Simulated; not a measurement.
The cell is Cs₂TiBr₆ built on the vacancy-ordered double perovskite prototype; cell and atoms were relaxed with r2SCAN. Cs is surrounded by 12 Br at 3.83 Å; Ti is surrounded by 6 Br at 2.52 Å; Br is surrounded by 1 Ti at 2.52 Å and 4 Cs at 3.83 Å.

Space group Fm-3m (No. 225). a = 10.830 Å, b = 10.830 Å, c = 10.830 Å, α = 90.00°, β = 90.00°, γ = 90.00°

| atom | site | symmetry | x | y | z |
| --- | --- | --- | --- | --- | --- |
| Cs | 8c | -43m | 0.2500 | 0.7500 | 0.7500 |
| Ti | 4a | m-3m | 0.0000 | 0.0000 | 0.0000 |
| Br | 24e | 4m.m | 0.7669 | 0.0000 | 0.0000 |

3 runs of a plane-wave code on this cell differ in the functional (and in the settings that go with it). Levels are in eV from each run's valence top; v1 is the last filled band, c1 the first empty one.

Run A, mean stress 0.0 GPa (compression positive):

| point | v4 | v3 | v2 | v1 | c1 | c2 |
| --- | --- | --- | --- | --- | --- | --- |
| Γ | -0.20 | 0.00 | 0.00 | 0.00 | 3.69 | 3.69 |
| X | -0.67 | -0.47 | -0.47 | -0.02 | 3.62 | 3.94 |
| U | -0.57 | -0.51 | -0.43 | -0.15 | 3.70 | 3.88 |
| L | -0.36 | -0.30 | -0.30 | -0.26 | 3.73 | 3.81 |

Run B, mean stress +0.1 GPa (compression positive):

| point | v4 | v3 | v2 | v1 | c1 | c2 |
| --- | --- | --- | --- | --- | --- | --- |
| Γ | -0.21 | 0.00 | 0.00 | 0.00 | 2.83 | 2.83 |
| X | -0.65 | -0.48 | -0.48 | -0.02 | 2.76 | 3.07 |
| U | -0.56 | -0.50 | -0.43 | -0.15 | 2.83 | 3.01 |
| L | -0.36 | -0.31 | -0.31 | -0.25 | 2.87 | 2.94 |

Run C, mean stress 0.0 GPa (compression positive):

| point | v4 | v3 | v2 | v1 | c1 | c2 |
| --- | --- | --- | --- | --- | --- | --- |
| Γ | -0.24 | 0.00 | 0.00 | 0.00 | 1.92 | 1.92 |
| X | -0.62 | -0.49 | -0.49 | -0.02 | 1.85 | 2.13 |
| U | -0.53 | -0.48 | -0.45 | -0.14 | 1.92 | 2.08 |
| L | -0.34 | -0.33 | -0.33 | -0.24 | 1.95 | 2.02 |

**Question.** Match the runs to r2SCAN, HSE06, DDH-PBE0.

**Answer.** A is DDH-PBE0, B is HSE06, C is r2SCAN. In order of the gap: r2SCAN 1.85, HSE06 2.76, DDH-PBE0 3.62 eV.

No spin polarisation and no zero-point or thermal motion.

The runs are scalar-relativistic, without spin-orbit coupling.

The program warns that its thresholds are loose for a hybrid's stress.

The meshes of the hybrids are coarse, so their gaps aren't converged to the digits shown.

Timing: 7 timed runs behind this (inputs of 9 atoms) took 7.5 to 94 s of wall time each (median 26 s), on 4 threads of Arm Neoverse V1. Among them: r2SCAN single point, 7.5 s; PBE band structure, 9 s; PBE relaxation, 17 s; r2SCAN relaxation, 26 s; HSE06 single point, 63 s. Launch command: `dft run input.yaml --threads 4 --pin off --max-ram 7372MiB --backend cpu --events-out ev --progress --plain --runs-dir out`. Each time covers all that its run computed. The hosts were shared with other jobs. The program was a development build.
